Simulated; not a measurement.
Input

```yaml
crystal:
  lattice:
    - [-2.7050441705, 2.704771375, 1.1495836027]
    - [2.704771375, -2.7050441705, 1.1495836027]
    - [1.5448547549, 1.5448547549, -1.1500832282]
  atoms:
    - { symbol: Mn, position: [0.9999867993, 1.32007e-05, 1.0], spin: 0.519 }
    - { symbol: Mn, position: [0.7500132007, 0.2499867993, 0.5], spin: 0.519 }
hamiltonian:
  xc: pbe
  pseudopotentials:
    kind: paw
    paw:
      Mn: "pseudopotentials/Mn.paw"
basis:
  ecutwfc: 420
  fft_grid_basis: typed
kpoints:
  mp_grid: { grid: [17, 17, 15], shift: [0, 0, 0] }
magnetization:
  spin_polarized: true
scf:
  occupations: { method: fermi_dirac, width: 0.05 }
  lower_state_search: "off"
output:
  stress: true
```

Output

```
Engine: dft, x86_64-unknown-linux-gnu
Pseudopotentials: kind: paw
Pseudopotential: Mn, paw, valence charge 15, recommended cutoff 420 eV (normal) 
Functional definition: PBE
  parameter kappa = 0.804
  parameter beta = 0.06672455060314922
  exchange = pbe_x(kappa = kappa, mu = beta*pi^2/3)
  correlation = pbe_c(beta = beta)
Crystal: 2 atoms, lattice volume = 19.213 Å³
Basis set: ecut = 420 eV, 381 PW (Γ)
Bands: 20, of which v1, the nominal top of the filled ones, is band 15 counted from 1 (14 counted from 0)
Symmetry: 4 space group operations
Space group: C2/c (ITA 15), of the structure as read, at distance tolerance 2.7e-5 Å
Magnetic group: BNS 15.85 (UNI 92), of the structure as read, at distance tolerance 2.7e-5 Å
k-points: 1152 of 4335
Non-local potential: Mn, projectors of the file, l = 0: 3, l = 1: 2, l = 2: 3, l = 3: 1
PAW form: soft (Blöchl's): semilocal exchange-correlation on the pseudo side does not see the compensation charge
PAW one-centre angular grid: Mn, 590 points (default); XC on 64 Gauss nodes
Initial density: superposition of atomic densities (chi_scale 0.1, normalization cell)
Starting moments: Σ|m| = 1.038 μB on 2 of 2 sites
Initial wavefunctions: pseudopotential atomic-orbital guess
Functional: x = pbe(κ = 0.804, μ = 0.2195149727645171), c = pbe(β = 0.06672455060314922)
SCF iter   1: F=—  HF=-7797.708989 eV  |F-HF|=—  |Δ(HF+E_count)|=         —  Δρ=8.36e-2 (↑8.36e-2 ↓5.40e-2)  dr2=2.27e0  dr2_m=6.53e-2  M=0.678 μB ∫|m|=0.679 μB  β_m=0.30  ethr=3.10e-3  ⟨swp⟩=3.2  Hψ=167120  notcnv=0
SCF iter   2: F=—  HF=-7797.182894 eV  |F-HF|=—  |Δ(HF+E_count)|=   5.26e-1  Δρ=4.27e-2 (↑4.27e-2 ↓2.46e-2)  dr2=5.15e-1  dr2_m=3.53e-2  M=0.657 μB ∫|m|=0.659 μB  β_m=0.30  ethr=3.10e-3  ⟨swp⟩=3.5  Hψ=95099  notcnv=0  defer=104
SCF iter   3: F=—  HF=-7797.029223 eV  |F-HF|=—  |Δ(HF+E_count)|=   1.54e-1  Δρ=1.50e-2 (↑1.20e-2 ↓1.50e-2)  dr2=1.69e-2  dr2_m=1.90e-2  M=0.642 μB ∫|m|=0.646 μB  β_m=0.30  ethr=1.72e-3  ⟨swp⟩=2.1  Hψ=72399  notcnv=0  defer=104
SCF iter   4: F=—  HF=-7797.035200 eV  |F-HF|=—  |Δ(HF+E_count)|=   5.98e-3  Δρ=9.99e-3 (↑8.51e-3 ↓9.99e-3)  dr2=4.68e-4  dr2_m=1.48e-2  M=0.611 μB ∫|m|=0.616 μB  β_m=0.30  ethr=5.65e-5  ⟨swp⟩=3.0  Hψ=113242  notcnv=0  defer=102
SCF iter   5: F=—  HF=-7797.039884 eV  |F-HF|=—  |Δ(HF+E_count)|=   4.68e-3  Δρ=9.10e-3 (↑7.18e-3 ↓9.10e-3)  dr2=6.45e-4  dr2_m=1.16e-2  M=0.583 μB ∫|m|=0.590 μB  β_m=0.30  ethr=1.56e-6  ⟨swp⟩=2.0  Hψ=88588  notcnv=0  defer=102
SCF iter   6: F=—  HF=-7797.042561 eV  |F-HF|=—  |Δ(HF+E_count)|=   2.68e-3  Δρ=7.75e-3 (↑6.81e-3 ↓7.75e-3)  dr2=1.59e-4  dr2_m=9.31e-3  M=0.557 μB ∫|m|=0.564 μB  β_m=0.30  ethr=1.56e-6  ⟨swp⟩=2.1  Hψ=71577  notcnv=0  defer=102
SCF iter   7: F=—  HF=-7797.043814 eV  |F-HF|=—  |Δ(HF+E_count)|=   1.25e-3  Δρ=6.59e-3 (↑6.58e-3 ↓6.59e-3)  dr2=1.42e-6  dr2_m=7.64e-3  M=0.533 μB ∫|m|=0.541 μB  β_m=0.30  ethr=5.31e-7  ⟨swp⟩=2.0  Hψ=80678  notcnv=0  defer=102
SCF iter   8: F=—  HF=-7797.044652 eV  |F-HF|=—  |Δ(HF+E_count)|=   8.38e-4  Δρ=6.16e-3 (↑6.16e-3 ↓5.89e-3)  dr2=1.09e-5  dr2_m=6.40e-3  M=0.511 μB ∫|m|=0.519 μB  β_m=0.30  ethr=4.73e-9  ⟨swp⟩=2.8  Hψ=89232  notcnv=0  defer=102
SCF iter   9: F=—  HF=-7797.045344 eV  |F-HF|=—  |Δ(HF+E_count)|=   6.92e-4  Δρ=5.67e-3 (↑5.67e-3 ↓5.44e-3)  dr2=8.43e-6  dr2_m=5.43e-3  M=0.490 μB ∫|m|=0.499 μB  β_m=0.30  ethr=4.73e-9  ⟨swp⟩=2.8  Hψ=89098  notcnv=0  defer=102
SCF iter  10: F=—  HF=-7797.045914 eV  |F-HF|=—  |Δ(HF+E_count)|=   5.70e-4  Δρ=5.21e-3 (↑5.21e-3 ↓5.09e-3)  dr2=2.17e-6  dr2_m=4.67e-3  M=0.471 μB ∫|m|=0.479 μB  β_m=0.30  ethr=4.73e-9  ⟨swp⟩=2.8  Hψ=89297  notcnv=0  defer=102
SCF iter  11: F=—  HF=-7797.046391 eV  |F-HF|=—  |Δ(HF+E_count)|=   4.78e-4  Δρ=4.82e-3 (↑4.82e-3 ↓4.80e-3)  dr2=2.27e-7  dr2_m=4.07e-3  M=0.452 μB ∫|m|=0.461 μB  β_m=0.30  ethr=4.73e-9  ⟨swp⟩=2.9  Hψ=87360  notcnv=0  defer=102
Mixer restart at iter 11: flushing history
spin-set hold released at iteration 11 (site moments contracting): the magnetisation degrees of freedom join the quasi-Newton model from the next iteration; the mixer history was flushed
SCF iter  12: F=—  HF=-7797.046803 eV  |F-HF|=—  |Δ(HF+E_count)|=   4.12e-4  Δρ=4.53e-3 (↑4.53e-3 ↓4.50e-3)  dr2=6.28e-7  dr2_m=3.59e-3  M=0.435 μB ∫|m|=0.443 μB  β_m=0.14  ethr=3.33e-10  ⟨swp⟩=5.4  Hψ=194587  notcnv=0
SCF iter  13: F=—  HF=-7797.048020 eV  |F-HF|=—  |Δ(HF+E_count)|=   1.22e-3  Δρ=3.68e-3 (↑3.65e-3 ↓3.68e-3)  dr2=5.25e-7  dr2_m=2.36e-3  M=0.375 μB ∫|m|=0.383 μB  β_m=0.23  ethr=7.56e-10  ⟨swp⟩=4.0  Hψ=126851  notcnv=0  defer=102
SCF iter  14: F=—  HF=-7797.049464 eV  |F-HF|=—  |Δ(HF+E_count)|=   1.44e-3  Δρ=2.40e-3 (↑2.40e-3 ↓1.81e-3)  dr2=7.59e-5  dr2_m=7.55e-4  M=0.269 μB ∫|m|=0.278 μB  β_m=0.59  ethr=7.56e-10  ⟨swp⟩=3.9  Hψ=130427  notcnv=0  defer=101
SCF iter  15: F=—  HF=-7797.051016 eV  |F-HF|=—  |Δ(HF+E_count)|=   1.55e-3  Δρ=1.03e-3 (↑1.03e-3 ↓6.95e-4)  dr2=6.69e-5  dr2_m=1.06e-4  M=0.110 μB ∫|m|=0.114 μB  β_m=0.65  ethr=7.56e-10  ⟨swp⟩=4.8  Hψ=169942  notcnv=0  defer=101
SCF iter  16: F=—  HF=-7797.051344 eV  |F-HF|=—  |Δ(HF+E_count)|=   3.27e-4  Δρ=6.05e-4 (↑2.65e-4 ↓6.05e-4)  dr2=5.49e-5  dr2_m=1.53e-5  M=0.039 μB ∫|m|=0.040 μB  β_m=0.62  ethr=7.56e-10  ⟨swp⟩=3.9  Hψ=133598  notcnv=0  defer=96
SCF iter  17: F=—  HF=-7797.051363 eV  |F-HF|=—  |Δ(HF+E_count)|=   1.89e-5  Δρ=2.74e-4 (↑2.74e-4 ↓2.46e-4)  dr2=1.30e-5  dr2_m=6.25e-6  M=0.023 μB ∫|m|=0.023 μB  β_m=0.64  ethr=7.56e-10  ⟨swp⟩=3.7  Hψ=125448  notcnv=0  defer=93
SCF iter  18: F=—  HF=-7797.051378 eV  |F-HF|=—  |Δ(HF+E_count)|=   1.54e-5  Δρ=1.01e-4 (↑6.31e-5 ↓1.01e-4)  dr2=4.86e-7  dr2_m=8.35e-7  M=0.006 μB ∫|m|=0.006 μB  β_m=0.69  ethr=7.56e-10  ⟨swp⟩=3.4  Hψ=107421  notcnv=0  defer=93
Error: SIGTERM received: cancelled by the caller after 18 completed SCF iterations
```

The calculation hadn't finished when its time ran out.

Run time: the PBE equation of state behind this (2 atoms in its input) was stopped at its time limit after 2.5 min of wall time on one thread of Intel Xeon Platinum 8259CL (Skylake/Cascade Lake). Launch command: `dft run input.yaml --threads 1 --pin off --max-ram 3584MiB --backend cpu --events-out ev --progress --plain --runs-dir out`. The host was shared with other jobs. The program was a development build.
